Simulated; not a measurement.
Trial structures of La₂F₃: starts and ends

Computed with DFT PBE, scalar-relativistic, plane waves, PAW. Settings: cutoff 420 eV, Γ-centred meshes spaced at most about 0.3 Å⁻¹, and about 0.25 Å⁻¹ or finer for metals (2π included), Gaussian smearing. No spin polarisation in the final relaxations.

Each guess was relaxed in cell and atoms at zero pressure, within the symmetry of its start. All energies are static (0 K, no zero-point motion). Coordination counts F atoms around La (those within 1.25 times the shortest such distance or 1.15 times the sum of covalent radii, 1.27 where that leaves under three; a plus sign parts nearer from farther groups; the shortest distance is added where it exceeds 1.18 times the sum of covalent radii; a slash parts the counts of unlike sites).

```tsv
guess	made from	start group	V start (Å³/atom)	end group	V end (Å³/atom)	coordination at the end	gap on mesh (eV)	E over the lowest end (meV/atom)
1	random cell	P4/mmm	19.0	P4/mmm	22.8	La 1+4	0	69
2	Y2O3 type	P-3m1	17.5	P-3m1 (La2O3 (A sesquioxide))	17.7	La 7	0	0
3	Hf2Pt3 type	I4/mmm	19.4	?	?	?	?	?
4	random cell	P6/mmm	20.5	P6/mmm	31.5	La 6/12+12 from 4.7 Å	0	794
5	La2O3 type	P321	17.8	P321	28.0	La 3	0	89
6	Tl2F3 type	Pm-3m	19.4	Pm-3m	22.9	La 6/12 from 3.4 Å	0	435
7	random cell	P6/mmm	19.7	P6/mmm	30.1	La 2	0	780
```

Guess 3 as it starts:

```
La F
1.0
    -1.78552    1.78552    7.58971
     1.78552   -1.78552    7.58971
     1.78552    1.78552   -7.58971
La F
2 3
Direct
  0.88905 0.88905 0.00000
  0.11095 0.11095 0.00000
  0.50000 0.50000 0.00000
  0.30556 0.30556 0.00000
  0.69444 0.69444 0.00000
```

**Question.** Fill in the missing row: what does this guess relax into, and where does it rank?

**Answer.** It ends in space group I4/mmm (No. 139), with a = 3.401 Å, c = 14.479 Å, 16.7 Å³/atom and no gap. It lies 234 meV/atom over the lowest end, above guess 5 and below guess 6. Counting F atoms around La, this end has La 9 and the lowest (guess 2) has La 7.

```xyz
5
Lattice="-1.7005 1.7005 7.2396 1.7005 -1.7005 7.2396 1.7005 1.7005 -7.2396" Properties=species:S:1:pos:R:3 pbc="T T T"
La    0.0000    0.0000   12.7753
La    0.0000    0.0000    1.7039
F     0.0000    0.0000    7.2396
F     0.0000    0.0000    4.4473
F     0.0000    0.0000   10.0319
```

The zero of energy is the elements' standard structures at the same level (F₂ as a molecule); no fitted shifts are applied.

**Question.** Is the lowest end bound against the elements?

**Answer.** Yes: its formation energy is −2.91 eV/atom. Whether it is stable depends on the other phases of the system, which aren't compared here.

The k mesh leaves some 4 meV/atom of noise in the energy of each metallic cell. In P-3m1, P4/mmm, P321, I4/mmm, Pm-3m and others an odd number of electrons in the primitive cell allows no gap without spin; a larger cell or a magnetic state could open one. A magnetic state wasn't ruled out in cells without spin, among them P-3m1, P4/mmm, P321, I4/mmm, Pm-3m and others. Cells relaxed within their symmetry can be saddle points. A lower structure may well exist outside this small set. Some types were kept out of the candidates beforehand, so the set may lack a known form.

Timing: 7 of the runs behind this (PBE cell relaxation; inputs of 5 atoms) took 71 s to 11 min of wall time each (median 4.3 min), on one thread of Intel Xeon at 2.5 GHz (Skylake/Cascade Lake). Launch command: `dft run input.yaml --threads 1 --pin off --max-ram 2560MiB --backend cpu --events-out ev --progress --plain --runs-dir out`. The hosts were shared, so the times are rough. The program was a development build.
